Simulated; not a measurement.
LaAl2BRu2: input and output

Input file of the program:

```yaml
crystal:
  lattice:
    - [4.23632, 0.0, 0.0]
    - [-0.015065, -4.225688, 0.0]
    - [0.0, 0.0, 15.783072]
  atoms:
    - { symbol: La, position: [0.00803, 0.003549, 0.050796] }
    - { symbol: B, position: [0.975608, 0.011613, 0.230272] }
    - { symbol: Al, position: [0.520372, 0.513823, 0.320708] }
    - { symbol: Al, position: [0.525219, 0.527945, 0.127419] }
    - { symbol: Ru, position: [0.486004, 0.97901, 0.214308], spin: 2.0 }
    - { symbol: Ru, position: [0.974911, 0.465963, 0.220826], spin: 2.0 }
kpoints:
  mp_grid: { grid: [4, 4, 1], shift: [0.5, 0.5, 0.0] }
magnetization:
  spin_polarized: true
scf:
  occupations: { method: fermi_dirac, width: 0.0465 }
  lower_state_search: "off"
  max_iter: 200
hamiltonian:
  pseudopotentials: { kind: paw }
  xc: r2scan
basis:
  ecutwfc: 500
  fft_grid_basis: typed
output:
  forces: true
  stress: true
  eigenvalues: true
  bader: true
  populations: true
  elf: true
  write_potential: true
  volumetric_format: npy
  dos:
    e_range: [-12, 8]
    de: 0.05
    projected: { site_lists: { Al: [Al], B: [B], La: [La], Ru: [Ru] } }
    method: { smearing: { sigma: 0.1, scheme: gaussian } }
checkpoint:
  read: saved_state
```

The saved state is an earlier solution for the same cell, perhaps on another mesh. The state carries no moments; the state need not be the lowest.

Excerpt of what it printed:

```
SCF iter   1: F=-19283.6733 eV  Δρ=1.77e-3  dr2=2.15e-2  dr2_τ=6.42e-4  dr2_m=1.21e-4  M=0.000 μB ∫|m|=0.022 μB
SCF iter   2: F=-19283.6904 eV  Δρ=1.28e-3  dr2=3.45e-3  dr2_τ=4.42e-2  dr2_m=6.08e-5  M=0.000 μB ∫|m|=0.017 μB  κ⁻¹=1.0e0(r=1)
SCF iter   3: F=-19283.6932 eV  Δρ=9.50e-4  dr2=7.25e-4  dr2_τ=1.85e-2  dr2_m=3.08e-5  M=0.000 μB ∫|m|=0.016 μB  defer=4  κ⁻¹=2.1e-2(r=2)
SCF iter   4: F=-19283.6943 eV  Δρ=5.41e-4  dr2=4.16e-4  dr2_τ=2.92e-3  dr2_m=1.56e-5  M=0.000 μB ∫|m|=0.015 μB  defer=4  κ⁻¹=3.3e-3(r=3)
SCF iter   5: F=-19283.6947 eV  Δρ=4.05e-4  dr2=2.75e-4  dr2_τ=1.33e-3  dr2_m=8.21e-6  M=0.000 μB ∫|m|=0.013 μB  defer=4  κ⁻¹=7.5e-4(r=4)
SCF iter   6: F=-19283.6953 eV  Δρ=9.73e-5  dr2=1.57e-4  dr2_τ=5.53e-6  dr2_m=4.36e-6  M=0.000 μB ∫|m|=0.012 μB  defer=4  κ⁻¹=8.8e-5(r=5)
SCF iter   7: F=-19283.6954 eV  Δρ=6.85e-5  dr2=2.74e-5  dr2_τ=3.27e-6  dr2_m=2.45e-6  M=0.000 μB ∫|m|=0.011 μB  defer=4  κ⁻¹=6.8e-5(r=6)
SCF iter   8: F=-19283.6956 eV  Δρ=3.19e-5  dr2=7.94e-6  dr2_τ=3.21e-7  dr2_m=1.45e-6  M=0.000 μB ∫|m|=0.011 μB  defer=4  κ⁻¹=2.8e-5(r=7)
SCF iter   9: F=-19283.6956 eV  Δρ=2.42e-5  dr2=4.77e-6  dr2_τ=1.07e-7  dr2_m=9.02e-7  M=0.000 μB ∫|m|=0.010 μB  defer=4  κ⁻¹=1.5e-5(r=8)
SCF iter  10: F=-19283.6956 eV  Δρ=1.67e-5  dr2=1.65e-6  dr2_τ=5.85e-8  dr2_m=6.00e-7  M=0.000 μB ∫|m|=0.009 μB  defer=4
SCF iter  11: F=-19283.6956 eV  Δρ=1.53e-5  dr2=6.61e-7  dr2_τ=3.00e-8  dr2_m=4.27e-7  M=0.000 μB ∫|m|=0.009 μB  defer=4  κ⁻¹=1.0e0(r=1)
SCF iter  12: F=-19283.6956 eV  Δρ=1.24e-5  dr2=4.32e-7  dr2_τ=1.75e-8  dr2_m=3.35e-7  M=0.000 μB ∫|m|=0.008 μB  defer=4  κ⁻¹=5.4e-2(r=2)
SCF iter  13: F=-19283.6956 eV  Δρ=9.20e-6  dr2=1.95e-7  dr2_τ=3.48e-9  dr2_m=1.81e-7  M=0.000 μB ∫|m|=0.007 μB  defer=4  κ⁻¹=3.0e-2(r=3)
SCF iter  14: F=-19283.6956 eV  Δρ=6.45e-6  dr2=2.29e-8  dr2_τ=3.97e-9  dr2_m=9.88e-8  M=0.000 μB ∫|m|=0.005 μB  κ⁻¹=4.0e-3(r=4)
SCF iter  15: F=-19283.6956 eV  Δρ=4.48e-6  dr2=5.57e-9  dr2_τ=8.78e-10  dr2_m=5.04e-8  M=0.000 μB ∫|m|=0.004 μB  κ⁻¹=1.9e-3(r=5)
SCF iter  16: F=-19283.6956 eV  Δρ=2.87e-6  dr2=5.83e-9  dr2_τ=2.69e-10  dr2_m=1.88e-8  M=0.000 μB ∫|m|=0.002 μB  κ⁻¹=9.8e-4(r=6)
SCF iter  17: F=-19283.6956 eV  Δρ=2.11e-6  dr2=4.28e-9  dr2_τ=2.09e-10  dr2_m=1.10e-8  M=0.000 μB ∫|m|=0.002 μB  κ⁻¹=7.5e-4(r=7)
SCF iter  18: F=-19283.6956 eV  Δρ=1.48e-6  dr2=3.70e-9  dr2_τ=1.24e-10  dr2_m=4.92e-9  M=0.000 μB ∫|m|=0.001 μB  κ⁻¹=3.0e-4(r=8)
SCF iter  19: F=-19283.6956 eV  Δρ=6.03e-7  dr2=2.25e-9  dr2_τ=3.38e-11  dr2_m=6.88e-10  M=0.000 μB ∫|m|=0.000 μB  κ⁻¹=2.0e-3(r=8)
SCF iter  20: F=-19283.6956 eV  Δρ=3.32e-7  dr2=2.51e-10  dr2_τ=1.36e-11  dr2_m=2.24e-10  M=0.000 μB ∫|m|=0.000 μB  κ⁻¹=1.5e-4(r=8)
SCF iter  21: F=-19283.6956 eV  Δρ=1.59e-7  dr2=3.36e-11  dr2_τ=7.39e-13  dr2_m=5.85e-11  M=0.000 μB ∫|m|=0.000 μB  κ⁻¹=8.5e-5(r=8)
SCF iter  22: F=-19283.6956 eV  Δρ=1.11e-7  dr2=1.07e-11  dr2_τ=5.13e-13  dr2_m=2.99e-11  M=0.000 μB ∫|m|=0.000 μB
Magnetization: 0.0000 μB (26.0000 up, 26.0000 down)
Absolute magnetization: 0.0001 μB (∫|ρ↑−ρ↓|, with the PAW one-centre terms)
Spin contamination: 0.0000 ħ² per cell (⟨S²⟩ above its minimum at these occupations)
Per-site moments (μB) at R_I (Å): [(-2.928e-6, 1.1699), (2.210e-7, 0.7944), (4.118e-6, 1.0302), (-1.282e-6, 0.9712), (-4.278e-7, 0.8635), (1.650e-6, 0.7944)]
Free energy (F): -19283.6956 eV
Harris-Foulkes:  -19283.6956 eV  (|F-HF|=5.49e-10)
Internal energy: -19283.6942 eV  (E = F + TS)
E sigma→0 (E₀):  -19283.6949 eV
Entropy (-TS):   -0.0014 eV (-0.240 meV/atom)
Fermi energy:    2.7298 eV
--- Per-component energies (eV) ---
  E_band       = -938.8179
  E_kinetic    = 1307.7726
  E_local      = -23196.4577  (includes V_loc(G=0)·N_el)
  E_nonlocal   = 814.2398
  E_hartree    = 10703.7182
  E_xc         = -600.3131
  E_vxc        = -791.4867  (∫ρ·V_xc dr)
  E_paw        = -13422.9969  (= ΣΔE_a)
  E_vpaw       = -531.2070  (= ΣTr[D̂ρ^β])
  E_aug_tail   = 0.0002  (compensation charges beyond the density's cutoff)
  E_vtau       = 50.8849  (kinetic-family band-sum trace: ∫τ·v_τ [+ j·A + Jᵃ·Aᵃ] dr)
  E_ewald      = 5111.0349
  E_core_change = -0.6921  (= ΣΔE_core)
  E_smearing   = -0.0014  (= −TS)
--- Forces (eV/Å), atoms counted from 1 ---
  atom   1  La     0.1696    -0.1639     0.8033
  atom   2  B      0.3933     1.8452     0.0543
  atom   3  Al    -0.5742     0.2497    -1.7261
  atom   4  Al    -1.0426     1.3873    -0.1856
  atom   5  Ru    -0.6140    -1.4136     0.9457
  atom   6  Ru     1.6679    -1.9047     0.1084
--- Stress (GPa, compression-positive) ---
       -2.9217      -0.0835       0.1693
       -0.0835      -0.9287      -0.4486
        0.1693      -0.4486      -2.6822
  P = ⅓ Tr σ = -2.1775 GPa (-21.775 kbar)
--- Löwdin populations: 6 sites ---
  site symbol       q [e]    m [muB]
     0     La     10.5704     0.0000
     1      B      3.4370     0.0000
     2     Al      2.8102     0.0000
     3     Al      3.1693     0.0000
     4     Ru     15.8846     0.0000
     5     Ru     15.8849     0.0000
  spilling = 0.0047 (of n_electrons = 52.0000)
--- Bader charges: 6 sites ---
  site symbol  charge [e]  shift [e]    m [muB]
     0     La      1.2962     0.0000     0.0000
     1      B     -0.1848     0.0059     0.0000
     2     Al      1.0093     0.0022     0.0000
     3     Al      0.5956     0.0002     0.0000
     4     Ru     -1.3557     0.0036     0.0000
     5     Ru     -1.3606     0.0044     0.0000
```

Origin: a slab in vacuum, so it need not be a known compound. Caveats: the exchange-correlation potential is rough where the density is thin; atoms or cell far from equilibrium; stress is the mean over slab and vacuum; f levels without a U or exact exchange are poorly placed.

Cost: the run behind this (6 atoms in its input) took 3 min on one thread (processor not recorded). The program was a development build.
